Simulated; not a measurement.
## NdAs: competing structures

Method: DFT PBE, scalar-relativistic, plane waves, PAW, and for the lanthanide a 4f-in-core norm-conserving potential. Settings: cutoff 660 eV, Γ-centred meshes spaced at most about 0.3 Å⁻¹, and about 0.25 Å⁻¹ or finer for metals (2π included), Gaussian smearing. No spin polarisation.

The zero of energy is the elements' standard structures at the same level; no fitted shifts are applied.

All energies are static (0 K, no zero-point motion). The comparison covers the computed candidates alone. Kohn–Sham gaps at this level usually fall short of measured ones. The reference form of As is held partly by dispersion forces, which this level lacks.

Invented guesses and database cells were relaxed alike, and ends that match in structure were merged. ΔE counts from the first row. Coordination counts As atoms around Nd (those within 1.25 times the shortest such distance or 1.15 times the sum of covalent radii, 1.27 where that leaves under three; a plus sign parts nearer from farther groups). The ends were matched against large subsets of the Crystallography Open Database and the Materials Project, so a missing match doesn't prove that a structure is unreported.

| # | reached from | type and space group | atoms | Å³/atom | coordination | ΔE (meV/atom) | gap on mesh (eV) | in databases |
| --- | --- | --- | --- | --- | --- | --- | --- | --- |
| 1 | a cell as deposited in COD | rock salt, Fm-3m (No. 225) | 2 | 27.4 | Nd 6 | 0 | 0.00 | COD |
| 2 | HfIr type (P2_1/m), changed on relaxing | Cmcm (No. 63) | 4 | 26.3 | Nd 5+2 | 203 | 0.00 | no match |
| 3 | random cell | Cmmm (No. 65) | 2 | 25.7 | Nd 4+4 | 388 | 0.00 | no match |
| 4 | TbCd type (Pm-3m) | caesium chloride, Pm-3m (No. 221) | 2 | 24.9 | Nd 8 | 446 | 0.00 | matches a Materials Project cell |
| 5 | BeS type (F-43m) | zinc blende, F-43m (No. 216) | 2 | 37.2 | Nd 4 | 521 | 1.37 | no match |
| 6 | LiCd type (Fd-3m) | NaTl (B32), Fd-3m (No. 227) | 4 | 23.9 | Nd 4+6 | 1142 | 0.00 | no match |
| 7 | random cell | P6/mmm (No. 191) | 2 | 29.3 | Nd 2 | 1671 | 0.00 | no match |

The lowest: Space group Fm-3m (No. 225), cubic, a = 6.028 Å. Nd has 6 As at 3.01 Å; As is surrounded by 6 Nd at 3.01 Å. Its energy over the elements is −1.53 eV/atom. It is a structure that the Crystallography Open Database (COD) lists.

```yaml
crystal:
  lattice:
    - [0.00000, 3.01414, 3.01414]
    - [3.01414, 0.00000, 3.01414]
    - [3.01414, 3.01414, 0.00000]
  atoms:
    - { symbol: Nd, position: [0.50000, 0.50000, 0.50000] }
    - { symbol: As, position: [0.00000, 0.00000, 0.00000] }
```

The second: Space group Cmcm (No. 63), orthorhombic, a = 4.035 Å, b = 11.602 Å, c = 4.498 Å. Around Nd lie 5 As at 2.96–3.02 Å and 2 As at 3.48 Å; As is surrounded by 5 Nd at 2.96–3.02 Å and 2 Nd at 3.48 Å. Counting As atoms around Nd, the first has Nd 6 and the second has Nd 5+2. Cells relaxed within their symmetry can be saddle points.

```
Nd As
1.0
     2.01770   -5.80093    0.00000
     2.01770    5.80093    0.00000
     0.00000    0.00000    4.49781
Nd As
2 2
Direct
  0.87282 0.12718 0.25000
  0.12718 0.87282 0.75000
  0.61737 0.38263 0.25000
  0.38263 0.61737 0.75000
```

Some types were kept out of the candidates beforehand, so the set may lack a known form.

The lanthanide is trivalent by construction, without f bands, f moments or other valences. The reference runs of the other elements, and any phases without the lanthanide, used 420 eV, which shifts energies against them by under 10 meV/atom. The lanthanide's reference is the lowest of its hcp, dhcp and fcc cells.
